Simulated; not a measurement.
## Trial structures of SiGe3: starts and ends

All numbers below come from DFT PBE, scalar-relativistic, plane waves, PAW. All cells share a 420 eV cutoff and Γ-centred k meshes spaced about 0.3 Å⁻¹ or finer (0.25 for metals, 2π included). No spin polarisation in the final relaxations.

Each guess was relaxed in cell and atoms at zero pressure, within the symmetry of its start. All energies are static (0 K, no zero-point motion). Coordination counts Ge atoms around Si (those within 1.25 times the shortest such distance or 1.15 times the sum of covalent radii).

| guess | made from | start group | V start (Å³/atom) | end group | V end (Å³/atom) | coordination at the end | gap on mesh (eV) | E over the lowest end (meV/atom) |
| --- | --- | --- | --- | --- | --- | --- | --- | --- |
| 1 | a cell proposed by chemical analogy | R-3m | 22.0 | ? | ? | ? | ? | ? |
| 2 | a cell proposed by chemical analogy | I-42d | 22.0 | I-42d | 22.9 | Si 4 | 0.37 | 0 |
| 3 | a cell proposed by chemical analogy | R3m | 22.0 | R3m | 22.9 | Si 4 | 0.22 | 3 |
| 4 | a cell proposed by chemical analogy | P-4m2 | 22.0 | P-4m2 | 22.9 | Si 4 | 0.16 | 3 |

Guess 1 as it starts:

```cif
data_structure
_symmetry_space_group_name_H-M 'P 1'
_symmetry_Int_Tables_number 1
_cell_length_a 5.6003
_cell_length_b 5.6003
_cell_length_c 5.6003
_cell_angle_alpha 90.000
_cell_angle_beta 90.000
_cell_angle_gamma 90.000
_cell_volume 175.64
loop_
_atom_site_label
_atom_site_type_symbol
_atom_site_fract_x
_atom_site_fract_y
_atom_site_fract_z
_atom_site_occupancy
Si1 Si 0.87500 0.87500 0.87500 1
Si2 Si 0.12500 0.12500 0.12500 1
Ge1 Ge 0.87500 0.37500 0.37500 1
Ge2 Ge 0.62500 0.62500 0.12500 1
Ge3 Ge 0.62500 0.12500 0.62500 1
Ge4 Ge 0.37500 0.37500 0.87500 1
Ge5 Ge 0.12500 0.62500 0.62500 1
Ge6 Ge 0.37500 0.87500 0.37500 1
```

Question: Fill in the missing row: what does this guess relax into, and where does it rank?

Answer: It ends in Si and Ge ordered on diamond sites, space group R-3m (No. 166), with a = 8.030 Å, c = 9.832 Å, 22.9 Å³/atom and a gap of 0.16 eV. It lies 1 meV/atom over the lowest end, within the noise of guess 2 and within the noise of guess 4. Counting Ge atoms around Si, this end has Si 3 and the lowest (guess 2) has Si 4.

```
Si Ge
1.0
     4.01493    2.31802    3.27731
    -4.01493    2.31802    3.27731
     0.00000   -4.63605    3.27731
Si Ge
2 6
Direct
  0.87813 0.87813 0.87813
  0.12187 0.12187 0.12187
  0.87821 0.37178 0.37178
  0.62822 0.62822 0.12179
  0.62822 0.12179 0.62822
  0.37178 0.37178 0.87821
  0.12179 0.62822 0.62822
  0.37178 0.87821 0.37178
```

Formation energies are uncorrected and refer to the elements' standard structures at the same level.

Question: Is the lowest end bound against the elements?

Answer: Too close to call: its formation energy is +0.012 eV/atom. The formation energy is too near zero to say whether this cell lies below the elements.

Kohn–Sham gaps at this level usually fall short of measured ones. Cells relaxed within their symmetry can be saddle points. A lower structure may well exist outside this small set. Some candidate types were left out of the draw beforehand, so a known form may be missing.

Time and hardware: 8 of the runs behind this (PBE cell relaxation; inputs of 4 to 8 atoms) took 6.5 s to 2.2 min of wall time each (median 30 s), on one thread of Intel Xeon 6975P-C (Granite Rapids). Launch command: `dft run input.yaml --threads 1 --pin off --max-ram 2560MiB --backend cpu --events-out ev --progress --plain --runs-dir out`. The hosts were shared with other jobs. The program was a development build.
